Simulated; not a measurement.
Structure: an ordered 8-atom cell of AlGaAs2 on the zincblende lattice (I-42d), at its r2SCAN minimum. It is tetragonal, I-42d (No. 122); conventional cell a = 5.673 Å, c = 11.350 Å, 22.83 Å³ an atom. Al is surrounded by 4 As at 2.46 Å; As is surrounded by 2 Al at 2.46 Å and 2 Ga at 2.46 Å; Ga is surrounded by 4 As at 2.46 Å.

4 runs of a PAW code on this cell differ in the functional (and in the settings that go with it). Levels are in eV from each run's valence top; v1 is the last filled band, c1 the first empty one.

Run A, mean stress +0.4 GPa (compression positive):

| point | v2 | v1 | c1 | c2 |
| --- | --- | --- | --- | --- |
| Γ | 0.00 | 0.00 | 2.08 | 2.13 |
| X | -1.02 | -1.02 | 2.23 | 2.23 |
| P | -1.05 | -1.05 | 2.95 | 2.95 |
| N | -1.27 | -1.12 | 3.87 | 4.09 |
| M | -1.61 | -1.61 | 2.09 | 2.09 |
| S | -1.03 | -1.02 | 2.53 | 3.61 |

Run B, mean stress +0.2 GPa (compression positive):

| point | v2 | v1 | c1 | c2 |
| --- | --- | --- | --- | --- |
| Γ | 0.00 | 0.00 | 2.72 | 2.72 |
| X | -1.04 | -1.04 | 2.86 | 2.86 |
| P | -1.07 | -1.07 | 3.59 | 3.59 |
| N | -1.30 | -1.15 | 4.54 | 4.76 |
| M | -1.65 | -1.65 | 2.73 | 2.73 |
| S | -1.05 | -1.04 | 3.17 | 4.27 |

Run C, mean stress +2.3 GPa (compression positive):

| point | v2 | v1 | c1 | c2 |
| --- | --- | --- | --- | --- |
| Γ | 0.00 | 0.00 | 1.24 | 1.47 |
| X | -0.94 | -0.94 | 1.47 | 1.47 |
| P | -0.97 | -0.97 | 2.17 | 2.17 |
| N | -1.17 | -1.06 | 3.07 | 3.30 |
| M | -1.49 | -1.49 | 1.48 | 1.48 |
| S | -0.95 | -0.95 | 1.87 | 2.85 |

Run D, mean stress 0.0 GPa (compression positive):

| point | v2 | v1 | c1 | c2 |
| --- | --- | --- | --- | --- |
| Γ | 0.00 | 0.00 | 1.80 | 1.80 |
| X | -0.98 | -0.98 | 1.88 | 1.88 |
| P | -1.00 | -1.00 | 2.54 | 2.54 |
| N | -1.21 | -1.08 | 3.42 | 3.66 |
| M | -1.53 | -1.53 | 1.81 | 1.81 |
| S | -0.98 | -0.98 | 2.20 | 3.22 |

Task: Match the runs to PBE, r2SCAN, HSE06, PBE0.

Result: A is HSE06, B is PBE0, C is PBE, D is r2SCAN. In order of the gap: PBE 1.24, r2SCAN 1.80, HSE06 2.08, PBE0 2.72 eV.

Values at 0 K without nuclear motion; spin polarisation is off, and the phase may be a hypothetical one.

Spin-orbit coupling is left out.

The program warns that its thresholds are loose for a hybrid's stress.

Wall-clock times with 8 atoms in the input: PBE band structure, 15 s; r2SCAN single point, 17 s; PBE relaxation, 35 s; r2SCAN relaxation, 45 s; PBE0 single point, 3.1 min; HSE06 single point, 3.3 min. They ran on 4 threads of Arm Neoverse V2. Launch command: `dft run input.yaml --threads 4 --pin off --max-ram 6451MiB --backend cpu --events-out ev --progress --plain --runs-dir out`. Each time covers all that its run computed. The hosts were shared, and the program was a development build.
